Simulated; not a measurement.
A crystal relaxed with r2SCAN has space group Cm (No. 8) and a = 9.590 Å, b = 2.661 Å, c = 5.015 Å, β = 100.9°.

| atom | site | x | y | z |
| --- | --- | --- | --- | --- |
| Xx | 2a | 0.0470 | 0.0000 | 0.8131 |
| Xx | 2a | 0.2374 | 0.5000 | 0.0564 |
| N | 2a | 0.1993 | 0.0000 | 0.8845 |
| N | 2a | 0.3952 | 0.5000 | 0.2225 |
| Xx | 2a | 0.4801 | 0.0000 | 0.1688 |
| Sc | 2a | 0.2782 | 0.0000 | 0.4999 |
| N | 2a | 0.1387 | 0.5000 | 0.2851 |
| N | 2a | 0.4741 | 0.0000 | 0.8197 |

r2SCAN gives an indirect gap of 1.19 eV, from A to Y₂; the least direct gap is 1.21 eV at A. Least and direct gap differ so little that the kind isn't settled. The lowest empty level at A lies only 16 meV higher, so the place of the conduction bottom isn't settled. The HSE06 gap is indirect, 2.15 eV (A to Y₂), below the direct gap of 2.17 eV at Y₂. The lowest empty level at A lies only 23 meV higher, so the place of the conduction bottom isn't settled. With PBE the valence top lies at A and the conduction bottom at Y₂, 0.88 eV higher; the smallest vertical gap, at A, is 0.89 eV. Least and direct gap differ so little that the kind isn't settled. The lowest empty level at A lies only 10 meV higher, so the place of the conduction bottom isn't settled. Meshes: r2SCAN 10×10×6, HSE06 6×6×4, PBE 10×10×6.

Q: Which element is Xx?
A. Tl
B. B
C. Ga
D. Al

A: B. Xx is B: an ordered 8-atom cell of ScB3N4 on the wurtzite lattice (Cm) (no longer in that coordination). B has 3 N at 1.44–1.51 Å; B has 4 N at 1.58–1.62 Å; N has 3 B at 1.44–1.59 Å and 1 Sc at 2.20 Å; N has 3 B at 1.58–1.61 Å and 2 Sc at 2.36 Å; B has 4 N at 1.52–1.74 Å; Sc has 6 N at 2.04–2.36 Å; N has 2 B at 1.52–1.62 Å and 2 Sc at 2.04 Å; N has 3 B at 1.51–1.74 Å and 1 Sc at 2.23 Å.

Simulation only: spin-unpolarised, and no claim that this is the phase found in nature.

The meshes of the hybrids are coarse, so their gaps aren't converged to the digits shown.

Timing: 6 timed runs behind this (inputs of 8 atoms) took 12 s to 2.5 min of wall time each (median 1.7 min), on 4 threads of Arm Neoverse V1. Of these: PBE band structure, 12 s; r2SCAN single point, 21 s; r2SCAN relaxation, 90 s; HSE06 single point, 2.1 min; PBE relaxation, 2.5 min. Launch command: `dft run input.yaml --threads 4 --pin off --max-ram 6451MiB --backend cpu --events-out ev --progress --plain --runs-dir out`. Each time covers all that its run computed. The hosts were shared with other jobs. The program was a development build.
